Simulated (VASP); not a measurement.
Crystal: HgSe.

```
Hg Se
1.0
     3.57366    0.00000    0.00000
     0.00000    3.57366    0.00000
     0.00000    0.00000    3.57366
Hg Se
1 1
Cartesian
  0.0000 0.0000 0.0000
  1.7868 1.7868 1.7868
```

The cell was built by a generator and needn't be a form met in nature.

Base run:

```yaml
Program: VASP 6.6.1
Functional: PBEsol
Potentials_or_basis: VASP PAW PBE potentials, release 64 (Hg, Se)
Cutoff: 520 eV
k_mesh: 6 × 6 × 6
Occupations: fermi-dirac, width 0.02 eV
Spin: no spin polarisation
```

Its results: band gap on the k mesh none (metal or under the smearing width); pressure -2.7 GPa.

**Question.** The run is repeated on the same cell with these changes: functional from PBEsol to PBE. What comes out?

**Answer.** Band gap on the k mesh none (metal or under the smearing width); pressure 1.6 GPa.

PBE binds less tightly than PBEsol, so the same cell stands under more pressure.

Caveats: the PAW data sets were made with another functional, which shifts forces and pressure a little (some runs).

Wall time of the runs with 2 atoms in the input: PBEsol single point, 13 s; PBE single point, 13 s. They ran on one MPI rank of Intel Xeon Platinum 8488C (Sapphire Rapids). Launch command: `mpirun -np 1 vasp_std > vasp.out`. Each time covers all that its run computed. The hosts were shared with other jobs, which can slow a run.
